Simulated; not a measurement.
# CdSiN2 (ordering on zincblende) by several functionals

All numbers come from an electronic-structure code. No magnetic order. The prototype was imposed, so other structures may be more stable.

Structure: an ordered 8-atom cell of CdSiN2 on the zincblende lattice (R3m), at its r2SCAN minimum. The symmetry is R3m (No. 160, trigonal); conventional cell a = 3.147 Å, c = 35.150 Å, 12.56 Å³ an atom. Cd is surrounded by 3 N at 2.11 Å; Cd is surrounded by 4 N at 2.11–2.22 Å; Si is surrounded by 4 N at 1.58–1.97 Å; Si is surrounded by 4 N at 1.81–1.86 Å; N is surrounded by 4 Cd at 2.11 Å; N is surrounded by 1 Si at 1.58 Å and 3 Cd at 2.22 Å; N is surrounded by 4 Si at 1.81–1.97 Å; N is surrounded by 3 Si at 1.86 Å.

```
Cd Si N
1.0
     1.57341    0.90841   11.71679
    -1.57341    0.90841   11.71679
     0.00000   -1.81682   11.71679
Cd Si N
2 2 4
Direct
  0.00406 0.00406 0.00406
  0.24677 0.24677 0.24677
  0.49870 0.49870 0.49870
  0.75851 0.75851 0.75851
  0.30689 0.30689 0.30689
  0.54379 0.54379 0.54379
  0.81011 0.81011 0.81011
  0.08117 0.08117 0.08117
```

Relaxed lattice by functional, symmetry kept:
```json
{"functional": "PBE", "k mesh": "8×8×8", "a (Å)": "3.192", "c (Å)": "35.126", "volume (Å³/atom)": "12.91"}
{"functional": "r2SCAN", "k mesh": "8×8×8", "a (Å)": "3.147", "c (Å)": "35.150", "volume (Å³/atom)": "12.56"}
```

Band edges at fixed r2SCAN geometry:
```tsv
level	k mesh	gap (eV)	kind	edges	least direct gap (eV)
PBE	10×10×10	none (overlap 0.84)	–	–	–
PBE+SOC	10×10×10	none (overlap 0.84)	–	–	–
r2SCAN	10×10×10	none (overlap 0.86)	–	–	–
```
All runs use a smearing of 0.02 eV.
Wave cutoffs: 420 eV, 500 eV (r2SCAN).
Points off the special ones are mesh points or PBE's searched band edges, reused at the other levels.

r2SCAN gives no gap: the lowest nominally empty band dips 0.86 eV below the top of the last filled one (its bottom at S₂–F (0.80 of the way from S₂), the top at Γ), so the cell is a metal or semimetal at this level. With PBE+SOC the bands overlap by 0.84 eV (counted from 1, band 68 peaks at Γ and band 69 bottoms out at S₂–F (0.80 of the way from S₂)): no gap.

No level opens a gap, but no hybrid is among them, and semilocal functionals can close a real gap.

Only the levels marked +SOC include spin-orbit coupling.

Timing: 5 timed runs behind this (inputs of 8 atoms) took 26 s to 2.5 min of wall time each (median 67 s), on 2 threads of AMD EPYC 7R13 (Zen 3), plus one NVIDIA H100 GPU for one of the runs. For example: PBE band structure, 26 s on 2 threads; r2SCAN single point, 63 s on 2 threads; PBE relaxation, 2.4 min on 2 threads; r2SCAN relaxation, 2.5 min on 2 threads. Launch command of the longest: `dft run input.yaml --threads 2 --pin off --max-ram 29491MiB --backend cpu --events-out ev --progress --plain --runs-dir out`. The times give a sense of scale, and aren't a controlled comparison. The hosts were shared, and the program was a development build.
